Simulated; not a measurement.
Calculated 57Fe Mössbauer parameters for BN with Fe replacing B

Cell: a supercell of BN (space group P6_3/mmc) built from a structure deposited in the COD, with the ions relaxed around the defect (PBE).

```yaml
crystal:
  lattice:
    - [7.49472, 0.00000, 0.00000]
    - [-3.74736, 6.49062, 0.00000]
    - [0.00000, 0.00000, 6.63570]
  atoms:
    - { symbol: Fe, position: [0.11111, 0.22222, 0.43620] }
    - { symbol: B, position: [0.11321, 0.55741, 0.24663] }
    - { symbol: B, position: [0.11321, 0.88913, 0.24663] }
    - { symbol: B, position: [0.44420, 0.22012, 0.24663] }
    - { symbol: B, position: [0.44420, 0.55741, 0.24663] }
    - { symbol: B, position: [0.44444, 0.88889, 0.21461] }
    - { symbol: B, position: [0.77592, 0.22012, 0.24663] }
    - { symbol: B, position: [0.77778, 0.55556, 0.24461] }
    - { symbol: B, position: [0.77592, 0.88913, 0.24663] }
    - { symbol: B, position: [0.22287, 0.11047, 0.73897] }
    - { symbol: B, position: [0.22287, 0.44573, 0.73897] }
    - { symbol: B, position: [0.22190, 0.77762, 0.74279] }
    - { symbol: B, position: [0.55571, 0.11143, 0.74279] }
    - { symbol: B, position: [0.55595, 0.44464, 0.74825] }
    - { symbol: B, position: [0.55571, 0.77762, 0.74279] }
    - { symbol: B, position: [0.88760, 0.11047, 0.73897] }
    - { symbol: B, position: [0.88869, 0.44464, 0.74825] }
    - { symbol: B, position: [0.88869, 0.77739, 0.74825] }
    - { symbol: N, position: [0.11111, 0.22222, 0.75339] }
    - { symbol: N, position: [0.11051, 0.55603, 0.74485] }
    - { symbol: N, position: [0.11051, 0.88782, 0.74485] }
    - { symbol: N, position: [0.44552, 0.22282, 0.74485] }
    - { symbol: N, position: [0.44552, 0.55603, 0.74485] }
    - { symbol: N, position: [0.44444, 0.88889, 0.73752] }
    - { symbol: N, position: [0.77731, 0.22282, 0.74485] }
    - { symbol: N, position: [0.77778, 0.55556, 0.75166] }
    - { symbol: N, position: [0.77731, 0.88782, 0.74485] }
    - { symbol: N, position: [0.23086, 0.10247, 0.28281] }
    - { symbol: N, position: [0.23086, 0.46172, 0.28281] }
    - { symbol: N, position: [0.22217, 0.77775, 0.21514] }
    - { symbol: N, position: [0.55558, 0.11116, 0.21514] }
    - { symbol: N, position: [0.55574, 0.44454, 0.24911] }
    - { symbol: N, position: [0.55558, 0.77775, 0.21514] }
    - { symbol: N, position: [0.87161, 0.10247, 0.28281] }
    - { symbol: N, position: [0.88880, 0.44454, 0.24911] }
    - { symbol: N, position: [0.88880, 0.77760, 0.24911] }
```

Atoms are numbered from 1 in the order listed; like atoms form one site, named after its first atom.

Method: Kohn–Sham DFT, r2SCAN, plane waves and PAW, scalar-relativistic, collinear spin, 500 eV cutoff, Γ-centred 3×3×3 k-points, Fermi–Dirac smearing 0.01 eV, cell charge -1. Start moments as typed (μB): 4 on each Fe, none on the rest.

Isomer shifts (against α-Fe) follow from the electron density at the nucleus, δ = α(ρ − ρ₀), with α = -0.330 mm s⁻¹ a₀³ and ρ₀ = 14889.24 a₀⁻³ from a line fitted to 9 measured compounds at this level of theory (rms miss 0.08 mm/s). ΔE_Q = ½eQV_zz(1 + η²/3)^½ with Q = 0.160 b for the 14.4 keV state. B_c is the Fermi-contact field along the atom's own moment; orbital and dipolar fields are not included.

**Question.** Where do the absorption lines lie when the magnetic splitting is averaged out (above the ordering temperature, with the gradients of this state)?

**Answer.** Fe (1 atom a cell): δ = 0.27, |ΔE_Q| = 2.36 mm/s, a doublet at -0.91 and 1.45 mm/s.

**Question.** And the six lines of Fe from the contact field alone, leaving the quadrupole term aside?

**Answer.** With |B_c| = 13.7 T and nuclear moments 0.090604 and -0.15532 μN the lines lie at -1.94, -1.01, -0.08, 0.62, 1.55, 2.47 mm/s, in the ratio 3:2:1:1:2:3 for a powder.

The defect repeats with the cell of 36 atoms, so it feels its images: sites between two images don't show the values beside a lone defect, and zeros or small values of η there can come from the images' arrangement. A uniform background compensates the cell's charge. The electronic state that the run reached has lower symmetry than the atoms (orbital or charge order), so like atoms can differ and cubic sites can carry a gradient. The program didn't check the stability of this electronic state in full, so a lower one may lie near. With these PAW files V_zz is typically within 2 to 3 % of all-electron values, but misses above 10 % occur on Fe. Semilocal functionals underestimate the core's spin polarisation, so contact fields of ionic iron come out too small in magnitude. On Fe B_c is a small difference of large parts, and can be wrong severalfold and even in sign.

The run took 6.2 min of wall time (24 min of CPU time) and 3.1 GiB at its peak, on 4 threads of Arm Neoverse V2 (aarch64; 8 cores open to the job, memory cap 8.0 GiB, no GPU), a shared host with a load of 0.7 a core.
